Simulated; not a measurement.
Theory: DFT PBE, scalar-relativistic, plane waves, PAW. All cells share a 420 eV cutoff and Γ-centred k meshes spaced about 0.3 Å⁻¹ or finer (0.25 for metals, 2π included). No spin polarisation in the final relaxations.

All energies are static (0 K, no zero-point motion). All come from trial cells, and lower structures may exist.

Question: These unrelaxed guesses for BaZr2O3 are each relaxed within their symmetry. Order them by the energy at which they end, lowest first.
A.

```
CELL_PARAMETERS angstrom
-2.05000 2.05000 5.65000
2.05000 -2.05000 5.65000
2.05000 2.05000 -5.65000
ATOMIC_POSITIONS crystal
Ba 0.00000 0.00000 0.00000
Zr 0.68000 0.68000 0.00000
Zr 0.31500 0.31500 0.00000
O 0.50000 0.50000 0.00000
O 0.18500 0.68500 0.50000
O 0.68500 0.18500 0.50000
```

B.

```
CELL_PARAMETERS angstrom
3.45000 0.00000 0.00000
-1.72500 2.98779 0.00000
0.00000 0.00000 9.10000
ATOMIC_POSITIONS crystal
Ba 0.00000 0.00000 0.00000
Zr 0.33333 0.66667 0.36000
Zr 0.66667 0.33333 0.64000
O 0.00000 0.00000 0.50000
O 0.66667 0.33333 0.16500
O 0.33333 0.66667 0.83500
```

C.

```
CELL_PARAMETERS angstrom
2.07907 -6.05765 0.00000
2.07907 6.05765 0.00000
0.00000 0.00000 3.70880
ATOMIC_POSITIONS crystal
Ba 0.00000 0.00000 0.50000
Zr 0.66522 0.33478 0.00000
Zr 0.33478 0.66522 0.00000
O 0.17026 0.82974 0.00000
O 0.82974 0.17026 0.00000
O 0.50000 0.50000 0.00000
```

Answer: C (ends in Cmmm, 0 meV/atom), A (ends in I4mm, 53 meV/atom), B (ends in P-3m1, 102 meV/atom).

With atoms moved at random, Cmmm (by 25 meV/atom) fell into a lower structure. Without a clear test, and held by symmetry: I4mm and P-3m1.

Some candidate types were left out of the draw beforehand, so a known form may be missing.

Cost: 6 of the runs behind this (PBE cell relaxation; inputs of 6 atoms) took 13 s to 5.5 min of wall time each (median 78 s), on one thread of Arm Neoverse V2. Launch command: `dft run input.yaml --threads 1 --pin off --max-ram 2560MiB --backend cpu --events-out ev --progress --plain --runs-dir out`. The hosts were shared with other jobs. The program was a development build.
